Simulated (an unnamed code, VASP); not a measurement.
# Two plane-wave programs on Si2N

```xyz
6
Lattice="4.9539 0.0000 0.0000 0.0000 4.9539 0.0000 0.0000 0.0000 3.1908" Properties=species:S:1:pos:R:3 pbc="T T T"
Si    1.5159    1.5159    0.0000
Si    0.9611    3.9928    1.5954
Si    3.4380    3.4380    0.0000
Si    3.9928    0.9611    1.5954
N     0.0000    0.0000    0.0000
N     2.4770    2.4770    1.5954
```

Alike in both runs: task relaxation of cell and atoms; functional PBE; k mesh 4 × 4 × 6; occupations gaussian, width 0.1 eV; no spin polarisation.

|  | VASP | unnamed code |
| --- | --- | --- |
| version | VASP 6.6.1 | unnamed code |
| potentials or method | VASP PAW PBE potentials, release 64 (Si, N) | scalar-relativistic, plane waves, PAW |
| plane-wave cutoff (eV) | 600 | 420 |
| valence electrons in the cell | 26 | 26 |

```tsv
	VASP	unnamed code	unnamed code less VASP
gap on the k mesh at the Fermi level, each at its own relaxed structure (eV)	none	none	-
relaxed volume (Å³/atom)	17.57	18.61	+1.039
relaxed cell length with the largest relative difference (Å)	6.384	6.567	+0.1837
energy change over the relaxation (meV/atom)	-462	-486	-24.4
```

A gap of «none» marks a metal or a gap that the smearing closes. One of these differences is far larger than is usual between the two programs; its cause wasn't traced.

Caveats: the volume moved by over 15 % (VASP).

Cost of the runs:

- unnamed code: 30 s of wall time on 1 thread of an Intel Xeon 6975P-C (Granite Rapids), started by `dft run input.yaml --threads 1 --pin off --max-ram 2560MiB --backend cpu --events-out ev --progress --plain --runs-dir out`.

Each time is that of a single run on a host shared with other jobs, which can slow it. The unnamed code's time covers its whole relaxation, of 20 steps. The unnamed code was a development build.
